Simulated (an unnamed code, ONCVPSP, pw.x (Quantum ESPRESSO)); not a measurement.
What a changed setting does to a pw.x run (diamond Zr)

Potential: optimised norm-conserving Vanderbilt (ONCV), ONCVPSP 4.0.1.1 (patched build), PBEsol; core [Ar] 3d10, reference 4s2 4p6 4d2 5s1.5 5p0.5; waves: 4s+5s: rc 2.25 bohr, ncon 4, nbas 7, qcut 6.4 1/bohr, 2 projectors; 4p+5p: rc 2.60 bohr, ncon 4, nbas 8, qcut 6 1/bohr, 2 projectors; 4d: rc 2.25 bohr, ncon 5, nbas 9, qcut 6.5 1/bohr, local; local part: the d channel; core correction: Teter function, fcfact 1.5, rcfact 1.04.

The reference run (k-mesh 8³, cutoffs 50/200 Ry, Fermi–Dirac 0.01 Ry, mixing_beta 0.4, conv_thr 1e-9, no spin) gives 0.31 GPa at 29.112 Å³/atom, where all-electron LAPW gives 0.02 GPa. This run, with its own iteration cap, changes mixing_beta to 1.8, a wrong or extreme entry chosen on purpose.

```
&control
  calculation='scf', prefix='x', pseudo_dir='./', outdir='./tmp', tstress=.true., disk_io='none'
/
&system
  ibrav=0, nat=2, ntyp=1, ecutwfc=50, ecutrho=200, nbnd=21,
  occupations='smearing', smearing='fd', degauss=0.01
/
&electrons
  conv_thr=1e-09, mixing_beta=1.8, electron_maxstep=70
/
ATOMIC_SPECIES
Zr 1.0 Zr.UPF
CELL_PARAMETERS angstrom
  0.00000000 3.07626691 3.07626691
  3.07626691 0.00000000 3.07626691
  3.07626691 3.07626691 0.00000000
ATOMIC_POSITIONS crystal
Zr 0.0000 0.0000 0.0000
Zr 0.2500 0.2500 0.2500
K_POINTS automatic
8 8 8 0 0 0
```

```bash
pw.x < Zr.scf.in > Zr.scf.out
```

How does the run end?

It converges in 7 iterations; the free energy moves by +0.0 meV/atom and the pressure by -0.01 GPa. The result is that of the reference run.

```
Message from routine setup:
     using ibrav=0 with symmetry is DISCOURAGED, use correct ibrav instead
     lattice parameter (alat)  =       8.2213  a.u.
     unit-cell volume          =     392.9150 (a.u.)^3
     number of electrons       =        24.00
     number of Kohn-Sham states=           21
     kinetic-energy cutoff     =      50.0000  Ry
     charge density cutoff     =     200.0000  Ry
     scf convergence threshold =      1.0E-09
     Exchange-correlation= PBESOL
     number of k points=    29  Fermi-Dirac smearing, width (Ry)=  0.0100
     iteration #  1     ecut=    50.00 Ry     beta= 1.80
     total energy              =    -191.51425613 Ry
     estimated scf accuracy    <       0.03261644 Ry
     iteration #  2     ecut=    50.00 Ry     beta= 1.80
     total energy              =    -191.49031172 Ry
     estimated scf accuracy    <       0.11078343 Ry
     iteration #  3     ecut=    50.00 Ry     beta= 1.80
     total energy              =    -191.50811159 Ry
     estimated scf accuracy    <       0.00844693 Ry
     iteration #  4     ecut=    50.00 Ry     beta= 1.80
     total energy              =    -191.50988934 Ry
     estimated scf accuracy    <       0.00002699 Ry
     iteration #  5     ecut=    50.00 Ry     beta= 1.80
     total energy              =    -191.50989595 Ry
     estimated scf accuracy    <       0.00000246 Ry
     iteration #  6     ecut=    50.00 Ry     beta= 1.80
     total energy              =    -191.50989528 Ry
     estimated scf accuracy    <       0.00000134 Ry
     iteration #  7     ecut=    50.00 Ry     beta= 1.80
     the Fermi energy is     9.9707 ev
!    total energy              =    -191.50989555 Ry
     estimated scf accuracy    <          7.1E-10 Ry
     smearing contrib. (-TS)   =      -0.01923592 Ry
     The total energy is F=E-TS. E is the sum of the following terms:
     one-electron contribution =     -75.36815897 Ry
     hartree contribution      =      42.86604617 Ry
     xc contribution           =     -25.55337940 Ry
     ewald contribution        =    -133.43516742 Ry
     convergence has been achieved in   7 iterations
          total   stress  (Ry/bohr**3)                   (kbar)     P=        3.01
     Message from routine punch:
     Nothing written, as per user request (disk_io='none')
```

The run took about 20 s on one core of a shared host (Neoverse-V1, 32 threads, 247 GiB, load 15).

The version of Quantum ESPRESSO was 7.5.
